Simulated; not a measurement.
**Two states of Cs₂CrF₅**

```xyz
8
Lattice="-0.1275 4.2136 4.5112 4.1327 -0.0366 4.4202 4.3830 4.3729 -0.2869" Properties=species:S:1:pos:R:3 pbc="T T T"
F     1.5245    4.2046    4.2833
F     4.1094    1.8146    4.1770
F     6.7559    4.5304    4.0321
F     4.2036    6.9347    4.1218
F     4.3739    4.3380    1.4831
Cr    4.1593    0.2337    4.4583
Cs    2.0222    2.1394    2.0160
Cs    6.4479    6.4592    6.7043
```

The numbers come from plane-wave PAW DFT: r2SCAN, with U = 7.11 eV and J = 0.86 eV on Cr d (all-electron-ortho-atomic projectors), 500 eV, 4×4×4 (shifted by 0, 0, 0.5 steps) k points, fermi-dirac occupations (width 0.1 eV). Nothing was relaxed.

State A: Cr6 up (collinear spin). State B: no moments (no spin polarisation).

Q: Compare the two self-consistent states.

A: State A is lower by 517.5 meV an atom at zero smearing; in free energy at this smearing B lies +508.9 meV an atom from A.

| state | free energy (meV/atom) | largest moment in a small sphere (μB) | net moment (μB/cell) | gap on mesh (eV) | pressure (GPa) | largest force (eV/Å) |
| --- | --- | --- | --- | --- | --- | --- |
| A | 0.0 | 2.01 | 3.00 | 4.33 | 13.7 | 10.37 |
| B | 508.9 | 0.00 | 0.00 | metal | 12.2 | 9.02 |

Origin: a cell with a point defect, so it need not be a known compound. Caveats: the exchange-correlation potential is rough where the density is thin; an odd or shifted mesh can miss the band edges, so this level's true gap may be smaller; atoms or cell far from equilibrium; odd electron count without spin polarisation, so a magnetic state may lie lower; the Fermi level lies in a narrow band between gaps, which spin or distortion may split; the k mesh is coarse if the cell is a metal.

Of two timed runs behind this (inputs of 8 atoms), the shorter needed 85 s of wall time and the longer 1.8 min, on one thread (processor not recorded). The program was a development build.
